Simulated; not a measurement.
A trial structure of Zr4Cl was built thus: species swapped into a database cell of OsCl4 (Cmmm, No. 65), with Cl on the Os sites and Zr on the Cl sites. The dimensions are guesses.

```cif
data_structure
_symmetry_space_group_name_H-M 'Cmmm'
_symmetry_Int_Tables_number 65
_cell_length_a 7.1799
_cell_length_b 7.5394
_cell_length_c 3.2237
_cell_angle_alpha 90.000
_cell_angle_beta 90.000
_cell_angle_gamma 90.000
_cell_volume 174.51
loop_
_atom_site_label
_atom_site_type_symbol
_atom_site_symmetry_multiplicity
_atom_site_Wyckoff_symbol
_atom_site_fract_x
_atom_site_fract_y
_atom_site_fract_z
_atom_site_occupancy
Zr1 Zr 4 j 0.50000 0.68940 0.50000 1
Zr2 Zr 4 g 0.28520 0.00000 0.00000 1
Cl1 Cl 2 a 0.00000 0.00000 0.00000 1
```

Computed with DFT PBE, scalar-relativistic, plane waves, PAW. Cutoff 420 eV, Gaussian smearing, Γ-centred meshes. Cell and atoms relax first on a coarse mesh, the cell is then made exact in the group found at 0.06 to 0.08 Å, and last on a converged mesh; the steps can't lower the symmetry of their start. No spin polarisation.

A guess keeps its type if space group and coordination stay and the shape of the cell changes little (axis ratios within about 15 %, angles within 6°); the volume may change.

Question: Does this structure survive the relaxation?

Answer: It keeps its type. The symmetry stays Cmmm (No. 65). The volume per atom grows by 27.7 %, from 17.5 to 22.3 Å³. The shortest distance goes from 2.05 Å (Zr–Cl) to 2.48 Å (Zr–Cl). Counting neighbours within 15 % of an atom's shortest distance, the start has Cl 6, Zr 1/2 and the end Cl 6, Zr 1/2.

Formation energies are uncorrected and refer to the elements' standard structures at the same level (Cl₂ as a molecule).

Question: At what energy does it end?

Answer: −0.28 eV/atom.

The last run used a 6×6×10 mesh (in the run's order of axes) for its 5-atom cell and Gaussian smearing of 0.10 eV. A structure relaxed within its symmetry needn't be a true minimum. Another cell of the same search, in P-3m1, lies 209 meV/atom lower, so this cell isn't the stable form at this level.

In counts of neighbours, a slash parts the counts of unlike sites.

Wall time of the runs, where recorded: PBE single point (5 atoms), 13 s; PBE cell relaxation (3 runs, 5 to 10 atoms), 18 s to 2.9 min each. They ran on one thread of Intel Xeon 6975P-C (Granite Rapids). Launch command: `dft run input.yaml --threads 1 --pin off --max-ram 2560MiB --backend cpu --events-out ev --progress --plain --runs-dir out`. The times give a sense of scale, and aren't a controlled comparison. The hosts were shared, and the program was a development build.
